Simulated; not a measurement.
**BeBr2: a single-point run**

Aim: a sound single-point run of BeBr2. The structure is shown as the input types it. The cell is built on a prototype (3R-MoS2 type) and needn't be the phase found in nature.

Method: density functional or hybrid calculation with the settings of its input, plane waves (as first typed).

1 further run of the same task is left out (it didn't finish).

**1. The starting structure**

It takes space group R3m (No. 160, trigonal). The conventional cell has a = 3.430 Å, b = 3.430 Å, c = 19.328 Å, α = 90.00°, β = 90.00°, γ = 120.00°. Be (site symmetry 3m) is surrounded by 6 Br at 2.50 Å. Around Br (site symmetry 3m) lie 3 Be at 2.50 Å.

Structure file:

```cif
data_structure
_symmetry_space_group_name_H-M 'R3m:H'
_symmetry_Int_Tables_number 160
_cell_length_a 3.4304
_cell_length_b 3.4304
_cell_length_c 19.3276
_cell_angle_alpha 90.000
_cell_angle_beta 90.000
_cell_angle_gamma 120.000
_cell_volume 196.97
loop_
_atom_site_label
_atom_site_type_symbol
_atom_site_symmetry_multiplicity
_atom_site_Wyckoff_symbol
_atom_site_fract_x
_atom_site_fract_y
_atom_site_fract_z
_atom_site_occupancy
Be1 Be 3 a 0.00000 0.00000 0.00000 1
Br1 Br 3 a 0.33333 0.66667 0.07918 1
Br2 Br 3 a 0.00000 0.00000 0.25415 1
```

**2. The run**

Contents of input.yaml:

```yaml
crystal:
  lattice:
    - [1.7152015455, 0.990272074, 6.4425276376]
    - [-1.7152015455, 0.990272074, 6.4425276376]
    - [0.0, -1.980544148, 6.4425276376]
  atoms:
    - { symbol: Be, position: [3.05e-08, 3.05e-08, 3.05e-08] }
    - { symbol: Br, position: [0.4125136687, 0.4125136687, 0.4125136687] }
    - { symbol: Br, position: [0.2541529675, 0.2541529675, 0.2541529675] }
kpoints:
  mp_grid: { grid: [6, 6, 6] }
hamiltonian:
  xc: pbesol
scf:
  occupations: { method: fixed }
  n_extra_bands: 4
  convergence: { dr2_threshold: 1.0e-20 }
  max_iter: 59
output:
  forces: true
  stress: true
  eigenvalues: true
```

Started as:

```console
$ dft run input.yaml --threads 4 --pin off --max-ram 3686MiB --backend cpu --events-out ev --progress --plain --runs-dir out
```

**Question.** How will this run end, and is anything wrong with its input?

The program finished normally. That alone doesn't make the input a sound one.

The suspect setting: scf.convergence.dr2_threshold is 1.0e-20. The risk: threshold needlessly tight. Once met, so tight a threshold does no harm; it costs cycles.

To check: delete scf.convergence.dr2_threshold (the default then holds).

Of two timed runs behind this (inputs of 3 atoms), the shorter took 5.6 s of wall time and the longer 7.1 s, on 4 threads (processor not recorded). Of these: PBEsol single point, 5.6 s. The program was a development build.
